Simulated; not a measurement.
Is this MgNi3S4 structure stable?

It was reached by relaxing an invented guess, and it needn't be the stable form of this composition.

Level of theory: DFT PBE, scalar-relativistic, plane waves, PAW. Settings of the last relaxation (8-atom cell): 420 eV, 10×10×4 k points, Gaussian smearing of 0.10 eV, no spin polarisation.

```cif
data_structure
_symmetry_space_group_name_H-M 'P 1'
_symmetry_Int_Tables_number 1
_cell_length_a 3.7189
_cell_length_b 3.7189
_cell_length_c 10.2073
_cell_angle_alpha 90.000
_cell_angle_beta 90.000
_cell_angle_gamma 90.000
_cell_volume 141.17
loop_
_atom_site_label
_atom_site_type_symbol
_atom_site_fract_x
_atom_site_fract_y
_atom_site_fract_z
_atom_site_occupancy
Mg1 Mg 0.50000 0.50000 0.50000 1
Ni1 Ni 0.00000 0.00000 0.77109 1
Ni2 Ni 0.50000 0.50000 0.00000 1
Ni3 Ni 0.00000 0.00000 0.22891 1
S1 S 0.50000 0.00000 0.88533 1
S2 S 0.00000 0.50000 0.11467 1
S3 S 0.50000 0.00000 0.34643 1
S4 S 0.00000 0.50000 0.65357 1
```

Formation energies are uncorrected and refer to the elements' standard structures at the same level.

Question: These tests were run: energy against the elements; phonons on a 2×2×1 q mesh. What do they show?

Answer:

| test | result |
| --- | --- |
| energy against the elements | −0.54 eV/atom |
| phonons on a 2×2×1 q mesh | no imaginary mode on the mesh, but the interpolation dips to 23i cm⁻¹ between its points |

It fails none of these tests outright. Other phases of the system weren't compared here, so this isn't yet thermodynamic stability. Undecided within the accuracy: phonons on a 2×2×1 q mesh.

No Hubbard U is applied to the 3d shell of Ni. The reference form of S is held partly by dispersion forces, which this level lacks. Trial moments died out on the coarse mesh, so the last step has no spin; another magnetic start might hold. The run for the phonons used a 10×10×4 k mesh and Fermi–Dirac smearing of 0.15 eV.

Wall times, where recorded: PBE single point (8 atoms), 40 s; PBE cell relaxation (2 runs, 8 atoms), 1.8 to 2.5 min each; PBE phonon run, 40 min. They ran on 4 threads of Intel Xeon at 2.5 GHz (Skylake/Cascade Lake). Launch command: `dft run input.yaml --threads 4 --pin off --max-ram 8192MiB --backend cpu --events-out ev --progress --plain --runs-dir out`. This isn't a like-for-like benchmark. The hosts were shared, and the program was a development build.
